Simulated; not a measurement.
**Relaxing NbSiAs**

The calculation used an electronic-structure code, DFT PBEsol, scalar-relativistic, plane waves, PAW. Cutoff 420 eV, Γ-centred k mesh, Gaussian smearing, no spin polarisation in the final step.

NbSiAs was placed on the sites of a reported KZnP cell (P6_3/mmc, No. 194), with Nb in place of K, Si in place of Zn, As in place of P, at a guessed volume.

```
CELL_PARAMETERS angstrom
3.58257 0.00000 0.00000
-1.79129 3.10260 0.00000
0.00000 0.00000 8.88199
ATOMIC_POSITIONS crystal
Nb 0.00000 0.00000 0.00000
Nb 0.00000 0.00000 0.50000
Si 0.33333 0.66667 0.75000
Si 0.66667 0.33333 0.25000
As 0.33333 0.66667 0.25000
As 0.66667 0.33333 0.75000
```

Cell and atoms relax at zero pressure; the relaxation can't lower the symmetry of the start. After a coarse first stage the cell is made exact in the group found at 0.06 Å.

Formation energies are uncorrected and refer to the elements' standard structures at the same level.

Question: Which crystal results?

Answer: It keeps P6_3/mmc (No. 194), but not the shape of the type it started on. Conventional cell: a = 4.537 Å, c = 5.325 Å. Nb has 2 Nb at 2.66 Å, 6 As at 2.94 Å and 6 Si at 2.94 Å; Si is coordinated by 5 As at 2.62–2.66 Å and 6 Nb at 2.94 Å; around As lie 5 Si at 2.62–2.66 Å and 6 Nb at 2.94 Å.

```xyz
6
Lattice="4.5368 0.0000 0.0000 -2.2684 3.9290 0.0000 0.0000 0.0000 5.3246" Properties=species:S:1:pos:R:3 pbc="T T T"
Nb    0.0000    0.0000    0.0000
Nb    0.0000    0.0000    2.6623
Si    0.0000    2.6193    3.9934
Si    2.2684    1.3097    1.3311
As    0.0000    2.6193    1.3311
As    2.2684    1.3097    3.9934
```

Question: What are its volume, energy, density and gap?

Answer: The volume per atom is 15.82 Å³, the density is 6.86 g/cm³ and the energy over the elements is 0.03 eV/atom. The gap on the 12×12×8 mesh is 0 eV (a metal).

The final run used a 12×12×8 mesh on its 6-atom cell and 0.10 eV smearing. The k mesh leaves about 4 meV/atom of noise in metals. Symmetry constrained the relaxation, so the result can be a saddle point.

Cost: 4 runs of about 3.6 core-minutes in all, on Arm Neoverse V1 (shared hosts).